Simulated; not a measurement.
Method: DFT PBE, scalar-relativistic, plane waves, PAW. Settings: cutoff 420 eV, Γ-centred meshes spaced at most about 0.3 Å⁻¹, and about 0.25 Å⁻¹ or finer for metals (2π included), Gaussian smearing. No spin polarisation.

These are static total energies at zero pressure.

Compare these two cells of ZrInTe3, each relaxed at this level.

A.

```
Zr In Te
1.0
     7.61312    0.00000    0.00000
     0.00000    7.61312    0.00000
     0.00000    0.00000    5.74726
Zr In Te
2 2 6
Direct
  0.50000 0.50000 0.00000
  0.00000 0.00000 0.00000
  0.50000 0.00000 0.50000
  0.00000 0.50000 0.50000
  0.50000 0.50000 0.50000
  0.00000 0.00000 0.50000
  0.84125 0.65875 0.00000
  0.15874 0.34125 0.00000
  0.65875 0.15874 0.00000
  0.34125 0.84125 0.00000
```

B.

```
Zr In Te
1.0
     2.05869    1.18859   10.85983
    -2.05869    1.18859   10.85983
     0.00000   -2.37718   10.85983
Zr In Te
1 1 3
Direct
  0.60668 0.60668 0.60668
  0.40488 0.40488 0.40488
  0.78637 0.78637 0.78637
  0.22131 0.22131 0.22131
  0.99576 0.99576 0.99576
```

**Question.** Which is lower in energy, and by how much?

**Answer.** B is lower, by 122 meV/atom. A has space group P4/mbm (No. 127), 33.3 Å³/atom and no gap on its mesh; B has Zr and In ordered on tetradymite sites, space group R3m (No. 160), 31.9 Å³/atom and no gap. Counting Te atoms around In and Zr (those within 1.25 times the shortest such distance or 1.15 times the sum of covalent radii, 1.27 where that leaves under three; a plus sign parts nearer from farther groups; the shortest distance is added where it exceeds 1.18 times the sum of covalent radii), A has Zr 6, In 4+4 from 3.3 Å and B has Zr 6, In 3+3. In A, Zr has 6 Te at 2.87 Å; around In lie 4 Te at 3.34 Å and 4 Te at 3.81 Å; around Te on a site of symmetry 4/m lie 2 Zr at 2.87 Å and 4 In at 3.81 Å; 1 more site not described. In B, Zr has 6 Te at 2.92–2.99 Å; around In lie 3 Te at 2.85 Å and 3 Te at 3.43 Å; around Te on its first site lie 3 In at 2.85 Å; 2 more sites not described. Both come from invented guesses. The lowest form computed isn't among them: it has space group R3m (No. 160), 34.3 Å³/atom and lies 7 meV/atom below the best shown.

Weakly bound directions are ill-defined at this level, which has no dispersion term (R3m), and this can change margins and order among such cells. These runs have no spin–orbit coupling, which can matter for Te. Cells relaxed within their symmetry can be saddle points. Some types were kept out of the candidates beforehand, so the set may lack a known form.
